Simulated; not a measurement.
## CsCl-type GdTe

The computed numbers are results of PBE+U (U_eff = 6 eV on Gd 4f), scalar-relativistic (collinear spin) in a plane-wave PAW code at 420 eV, 8×8×8 k-mesh, Gaussian smearing of 0.05 eV; PAW files: the program's generated set soft_2.

```cif
data_structure
_symmetry_space_group_name_H-M 'Pm-3m'
_symmetry_Int_Tables_number 221
_cell_length_a 3.8267
_cell_length_b 3.8267
_cell_length_c 3.8267
_cell_angle_alpha 90.000
_cell_angle_beta 90.000
_cell_angle_gamma 90.000
_cell_volume 56.04
loop_
_atom_site_label
_atom_site_type_symbol
_atom_site_symmetry_multiplicity
_atom_site_Wyckoff_symbol
_atom_site_fract_x
_atom_site_fract_y
_atom_site_fract_z
_atom_site_occupancy
Gd1 Gd 1 a 0.00000 0.00000 0.00000 1
Te1 Te 1 b 0.50000 0.50000 0.50000 1
```

This is a trial structure: such lanthanide and actinide compounds mostly take the rock-salt structure.

Magnetic state: ferromagnetic, site spin moments Gd 7.47; Te -0.06 μB.

The cell above was scaled in volume, its shape and atoms being fixed by the lattice's symmetry. Energies are counted from the cell above.

The cell is relaxed to zero pressure at this level.

```json
{"V (Å³/atom)": "26.48", "ΔE (meV/atom)": "17.6", "P (GPa)": "3.9", "largest moment (μB)": "7.44"}
{"V (Å³/atom)": "26.90", "ΔE (meV/atom)": "8.9", "P (GPa)": "2.7", "largest moment (μB)": "7.45"}
{"V (Å³/atom)": "27.46", "ΔE (meV/atom)": "?", "P (GPa)": "?", "largest moment (μB)": "?"}
{"V (Å³/atom)": "28.02", "ΔE (meV/atom)": "0.0", "P (GPa)": "0.0", "largest moment (μB)": "7.47"}
{"V (Å³/atom)": "28.58", "ΔE (meV/atom)": "2.3", "P (GPa)": "-1.2", "largest moment (μB)": "7.49"}
{"V (Å³/atom)": "29.14", "ΔE (meV/atom)": "8.3", "P (GPa)": "-2.2", "largest moment (μB)": "7.50"}
{"V (Å³/atom)": "29.98", "ΔE (meV/atom)": "23.7", "P (GPa)": "-3.6", "largest moment (μB)": "7.52"}
{"V (Å³/atom)": "30.82", "ΔE (meV/atom)": "46.0", "P (GPa)": "-4.8", "largest moment (μB)": "7.53"}
```

Fill in the withheld row.

ΔE (meV/atom): 2.0, P (GPa): 1.3, largest moment (μB): 7.46.

What do the points give for the equilibrium volume, the bulk modulus and its pressure derivative (third-order Birch–Murnaghan)?

V0 = 28.00 Å³/atom, B0 = 62 GPa, B0′ = 4.4.

B0·V0 = 61.6 GPa × 28.00 Å³ = 10.76 eV/atom sets the scale: near the minimum ΔE ≈ ½ B0 V0 x², with x = V/V0 − 1, and a pressure of 0.6 GPa squeezes the volume by about 1 %. At the ends of the curve: x = −5.4 % predicts 15.9 meV/atom and the run gives 17.6; x = +10.1 % predicts 54.6 meV/atom and the run gives 46.0. Compression costs more and expansion less than the parabola says, since the crystal stiffens as it shrinks; B0′ measures that.

No spin–orbit coupling, a notable omission for heavy elements. The run wasn't fully tested for a lower electronic state. Site moments are of spin, integrated over atomic spheres.

Timing: 8 of the runs behind this (inputs of 2 atoms) took 3 to 11 s of wall time each (median 3.6 s), on 2 threads of Intel Xeon 6975P-C (Granite Rapids). Launch command: `dft run input.yaml --threads 2 --pin off --max-ram 2662MiB --backend cpu --events-out ev --progress --plain --runs-dir out`. The hosts were shared with other jobs. The program was a development build.
